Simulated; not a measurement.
Level of theory: DFT PBE, scalar-relativistic, plane waves, PAW. Settings: cutoff 420 eV, Γ-centred meshes spaced at most about 0.3 Å⁻¹, and about 0.25 Å⁻¹ or finer for metals (2π included), Gaussian smearing. No spin polarisation.

Each guess is relaxed in cell and atoms at zero pressure, on a coarse mesh first where it starts far from rest and then on a converged one. The steps can't lower the symmetry of the start, but it can rise. Energies are static (0 K, no zero-point motion).

Two unrelaxed guesses for La2LuN3:

A.

Space group P-3m1 (No. 164). a = 3.676 Å, b = 3.676 Å, c = 9.009 Å, α = 90.00°, β = 90.00°, γ = 120.00°
| atom | site | symmetry | x | y | z |
| --- | --- | --- | --- | --- | --- |
| La | 2d | 3m. | 0.3333 | 0.6667 | 0.6611 |
| Lu | 1a | -3m. | 0.0000 | 0.0000 | 0.0000 |
| N | 1b | -3m. | 0.0000 | 0.0000 | 0.5000 |
| N | 2d | 3m. | 0.3333 | 0.6667 | 0.1781 |

B.

Space group P4mm (No. 99). a = 4.466 Å, b = 4.466 Å, c = 7.210 Å, α = 90.00°, β = 90.00°, γ = 90.00°
```
atom  site  symmetry       x       y       z
  La    2c      2mm. 0.5000  0.0000  0.1143
  Lu    1a       4mm  0.0000  0.0000  0.3339
   N    2c      2mm. 0.5000  0.0000  0.8429
   N    1a       4mm  0.0000  0.0000  0.7517
```

Question: Which guess leads to the lower structure, and by how much?

Answer: A ends lower, by 0.66 eV/atom. A: P-3m1 at 17.6 Å³/atom → P-3m1 at 16.9 Å³/atom; B: P4mm at 24.0 Å³/atom → P4/mmm at 21.0 Å³/atom. Counting N atoms around La and Lu (those within 1.25 times the shortest such distance or 1.15 times the sum of covalent radii; a plus sign parts nearer from farther groups), the end of A has La 6, Lu 6 and the end of B has La 2+2, Lu 2+4. End of A. Conventional cell: a = 3.619 Å, c = 8.938 Å. La has 6 N at 2.61–2.62 Å and 3 Lu at 3.57 Å; around Lu lie 6 N at 2.48 Å and 6 La at 3.57 Å; N on a site of symmetry -3m is surrounded by 6 La at 2.62 Å; 1 more site not described. End of B. Conventional cell: a = 5.221 Å, c = 4.629 Å. La has 2 N at 2.31 Å, 2 N at 2.61 Å and 4 Lu at 3.49 Å; Lu has 2 N at 2.31 Å, 4 N at 2.61 Å and 8 La at 3.49 Å; N on a site of symmetry mmm is surrounded by 2 La at 2.31 Å and 2 Lu at 2.61 Å; 1 more site not described.

Ends held by symmetry can be saddle points.
